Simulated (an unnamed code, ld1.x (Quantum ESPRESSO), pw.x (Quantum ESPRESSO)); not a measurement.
From atom to crystal: RRKJ potential for aluminium

- Element: Al (Z = 13)
- Generator: ld1.x (Quantum ESPRESSO) 7.5
- Type: norm-conserving RRKJ (Kleinman–Bylander form)
- Functional: PBE
- Relativity: scalar-relativistic
- Frozen core: [Ne]
- Valence charge: 3
- Reference configuration: 3s2 3p1
- Partial waves: 3s (bound): rc 1.85 bohr; 3p (bound): rc 2.50 bohr; 3d channel at 0.4 Ry: rc 2.45 bohr
- Local potential: all-electron potential smoothed inside 2.10 bohr (lloc = -1)
- Core correction: a·sin(br)/r model core, default radius (core density twice the valence density)
- rho0: 0.01

Atomic tests: cutoffs needed: 18 Ry and 40 Ry (the cutoffs (Ry, on a coarse ladder) from which the occupation-weighted sum of valence levels, in a spherical-Bessel basis at the reference potential, stays within 10 and 1 mRy of its value at 400 Ry); ghost test: no extra level below or beside the all-electron valence levels (s, p, d, f tested) (spherical-Bessel basis up to 400 Ry, 20 bohr box); largest excitation error: +34 meV (all-electron minus pseudo) for 3s1 3p0, out of 7 test configurations.

Crystal test: fcc Al in pw.x 7.5, no spin, 14³ k-points, Fermi–Dirac smearing 0.01 Ry, cutoffs 50/200 Ry. The reference is all-electron LAPW (unnamed code) with the same functional, mesh and smearing; V0 and B0 come from Birch–Murnaghan fits to the pressures at five volumes. Errors are pseudo minus all-electron; Δ is the rms difference of the E(V) curves that follow from these fits, minima aligned, over ±6 % about the mean V0. Mesh and smearing are coarse, so the numbers serve the comparison and aren't converged zero-temperature values; the lattice is a test structure that the element need not adopt.

```csv
V (Å³/atom),P all-electron (GPa),P pseudo (GPa)
15.701,4.22,3.30
16.114,1.87,1.05
16.527,-0.17,-0.89
16.940,-1.94,-2.58
17.353,-3.46,-4.04
```

All-electron: a0 = 4.040 Å (V0 = 16.49 Å³/atom), B0 = 76.6 GPa.

Pseudopotential: mean pressure error (GPa): -0.74; a0 (Å): 4.027; a0 error (%): -0.33; B0 error (%): -0.1; Δ (meV/atom): 2.7.

Question: At the middle volume, how do free energy and pressure move when the wave cutoff is lowered (ecutrho kept at four times it)?

Answer:

```
cutoff (Ry)  shift of F (meV/atom)  shift of P (GPa)
         22                  +78.6             -1.03
         30                  +31.1             -0.68
         40                   +5.2             -0.15
```

The run at the middle volume (104 k-points, 6 iterations) took about 6.1 s on one core of a shared host (Intel(R) Xeon(R) Platinum 8259CL CPU @ 2.50GHz, 96 threads, 755 GiB, load 74).
